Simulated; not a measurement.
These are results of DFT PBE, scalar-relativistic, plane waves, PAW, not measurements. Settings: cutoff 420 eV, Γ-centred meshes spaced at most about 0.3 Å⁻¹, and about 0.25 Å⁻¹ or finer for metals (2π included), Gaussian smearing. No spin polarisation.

Each guess is relaxed in cell and atoms at zero pressure, on a coarse mesh first where it starts far from rest and then on a converged one. The steps can't lower the symmetry of the start, but it can rise. Energies are static (0 K, no zero-point motion).

Two unrelaxed guesses for Li3SiN2:

A.

```yaml
crystal:
  lattice:
    - [3.02557, 0.00000, 0.00000]
    - [0.00000, 3.02557, 0.00000]
    - [0.00000, 0.00000, 6.58489]
  atoms:
    - { symbol: Li, position: [0.50000, 0.00000, 0.99831] }
    - { symbol: Li, position: [0.00000, 0.50000, 0.99831] }
    - { symbol: Li, position: [0.00000, 0.00000, 0.37926] }
    - { symbol: Si, position: [0.50000, 0.50000, 0.62362] }
    - { symbol: N, position: [0.50000, 0.50000, 0.26656] }
    - { symbol: N, position: [0.00000, 0.00000, 0.73394] }
```

B.

```yaml
crystal:
  lattice:
    - [3.28204, 0.00000, 0.00000]
    - [0.00000, 3.28204, 0.00000]
    - [0.00000, 0.00000, 7.04650]
  atoms:
    - { symbol: Li, position: [0.50000, 0.50000, 0.68039] }
    - { symbol: Li, position: [0.50000, 0.50000, 0.31961] }
    - { symbol: Li, position: [0.50000, 0.50000, 0.00000] }
    - { symbol: Si, position: [0.00000, 0.00000, 0.50000] }
    - { symbol: N, position: [0.00000, 0.50000, 0.50000] }
    - { symbol: N, position: [0.50000, 0.00000, 0.50000] }
```

Question: Where do they end, and which end is lower?

Answer: A ends lower, by 170 meV/atom. A: P4mm at 10.0 Å³/atom → P4mm at 8.7 Å³/atom; B: P4/mmm at 12.7 Å³/atom → P4/mmm at 18.3 Å³/atom. Counting N atoms around Li and Si (those within 1.25 times the shortest such distance or 1.15 times the sum of covalent radii, 1.27 where that leaves under three; a plus sign parts nearer from farther groups; the shortest distance is added where it exceeds 1.18 times the sum of covalent radii; a slash parts the counts of unlike sites), the end of A has Li 4/1+4, Si 1 and the end of B has Li 4/8 from 4.7 Å, Si 4. End of A. Conventional cell: a = 3.202 Å, c = 5.068 Å. Around Li on a site of symmetry 2mm lie 4 N at 2.10–2.11 Å, 6 Li at 2.26–2.39 Å and 2 Si at 2.57 Å; around Si lie 1 N at 1.70 Å, 4 N at 2.35 Å and 8 Li at 2.57–2.60 Å; N on its first site is surrounded by 1 Si at 1.70 Å and 4 Li at 2.10 Å; 2 more sites not described. End of B. Conventional cell: a = 3.552 Å, c = 8.719 Å. Around Li on a site of symmetry 4mm lie 4 N at 2.09 Å, 1 Li at 2.19 Å, 4 Si at 2.74 Å and 1 Li at 3.26 Å; Si is surrounded by 4 N at 1.78 Å; N is surrounded by 2 Si at 1.78 Å and 4 Li at 2.09 Å; 1 more site not described.

Ends held by symmetry can be saddle points. Neither end is the lowest form computed: that has space group P1 (No. 1) and lies 0.33 eV/atom below the better end. No dispersion correction is applied, so the spacing and binding between layers, chains or molecules are poorly described (P4/mmm), and this can change margins and order among such cells. In P4mm, P4/mmm an odd number of electrons in the primitive cell allows no gap without spin; a larger cell or a magnetic state could open one. Some types were kept out of the candidates beforehand, so the set may lack a known form.
